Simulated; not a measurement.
The calculation used DFT PBE+D3(BJ), scalar-relativistic, plane waves, PAW. Settings: cutoff 420 eV, Γ-centred meshes spaced at most about 0.3 Å⁻¹ (2π included), Gaussian smearing. No spin polarisation in the final relaxations.

All energies are static (0 K, no zero-point motion).

Two relaxed structures of SiS2:

A.

```cif
data_structure
_symmetry_space_group_name_H-M 'P-3m1'
_symmetry_Int_Tables_number 164
_cell_length_a 3.2681
_cell_length_b 3.2681
_cell_length_c 5.7502
_cell_angle_alpha 90.000
_cell_angle_beta 90.000
_cell_angle_gamma 120.000
_cell_volume 53.19
loop_
_atom_site_label
_atom_site_type_symbol
_atom_site_symmetry_multiplicity
_atom_site_Wyckoff_symbol
_atom_site_fract_x
_atom_site_fract_y
_atom_site_fract_z
_atom_site_occupancy
Si1 Si 1 b 0.00000 0.00000 0.50000 1
S1 S 2 d 0.33333 0.66667 0.73008 1
```

B.

```cif
data_structure
_symmetry_space_group_name_H-M 'R-3m:H'
_symmetry_Int_Tables_number 166
_cell_length_a 3.2688
_cell_length_b 3.2688
_cell_length_c 17.4429
_cell_angle_alpha 90.000
_cell_angle_beta 90.000
_cell_angle_gamma 120.000
_cell_volume 161.41
loop_
_atom_site_label
_atom_site_type_symbol
_atom_site_symmetry_multiplicity
_atom_site_Wyckoff_symbol
_atom_site_fract_x
_atom_site_fract_y
_atom_site_fract_z
_atom_site_occupancy
Si1 Si 3 b 0.66667 0.33333 0.83333 1
S1 S 6 c 0.00000 0.00000 0.75757 1
```

**Question.** Which form is favoured at zero pressure, and by what margin per atom?

**Answer.** A is lower, by 4 meV/atom. A has the cadmium iodide type, space group P-3m1 (No. 164), 17.7 Å³/atom and a gap of 1.36 eV on its mesh; B has the cadmium chloride type, space group R-3m (No. 166), 17.9 Å³/atom and a gap of 1.11 eV. Counting S atoms around Si (those within 1.25 times the shortest such distance or 1.15 times the sum of covalent radii), A and B both have Si 6. Both come from invented guesses. The part of the Crystallography Open Database at hand lists SiS2 in space groups No. 72, 122; no cell shown has one of them.

Kohn–Sham gaps at this level usually fall short of measured ones. Cells relaxed within their symmetry can be saddle points.

Of two of the runs behind this (PBE+D3(BJ) cell relaxation; inputs of 3 atoms), the shorter needed 22 s of wall time and the longer 46 s, on one thread of Intel Xeon Platinum 8488C (Sapphire Rapids). Launch command: `dft run input.yaml --threads 1 --pin off --max-ram 2048MiB --backend cpu --events-out ev --progress --plain --runs-dir out`. The hosts were shared, and the program was a development build.
